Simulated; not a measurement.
Relaxed sheet of W₂N (a trial structure of the M2X type):

```yaml
crystal:
  lattice:
    - [2.76405, 0.00000, 0.00000]
    - [-1.38202, 2.39374, 0.00000]
    - [0.00000, 0.00000, 30.00000]
  periodic: [true, true, false]
  atoms:
    - { symbol: W, position: [0.33333, 0.66667, 0.54867] }
    - { symbol: W, position: [0.66667, 0.33333, 0.45133] }
    - { symbol: N, position: [0.00000, 0.00000, 0.50000] }
```

Method: DFT PBE+D3(BJ), scalar-relativistic, plane waves, PAW. Settings: cutoff 420 eV, Γ-centred mesh 18×18×1 on the computed 3-atom cell, Gaussian smearing of 0.10 eV; no spin polarisation. No periodic images along c.

Atoms relax at each strain; stress is positive in compression. Unstrained: gap none (metal or semimetal), thickness 2.920 Å.

Question: Which strain in the plane gives ΔE (meV/cell) = 53.0, σxx (N/m) = -5.85, σyy (N/m) = -5.85?

Answer: Biaxial strain of +2 %. Stress that grows in proportion gives ΔE = ½σεA, with A = 6.62 Å² unstrained and both stresses added, so ε is about +2.2 %; negative stress means stretching. The gap is then none (metal or semimetal).

Spin-orbit coupling is left out, which matters for the bands of heavy elements. Spin polarisation was left out, and a magnetic state may lie lower.

Wall time of the runs with 3 atoms in the input, where recorded: PBE+D3(BJ) relaxation (5 runs), 39 to 47 s each; PBE+D3(BJ) cell relaxation, 57 s. They ran on one thread (processor not recorded). The times give a sense of scale, and aren't a controlled comparison. The program was a development build.
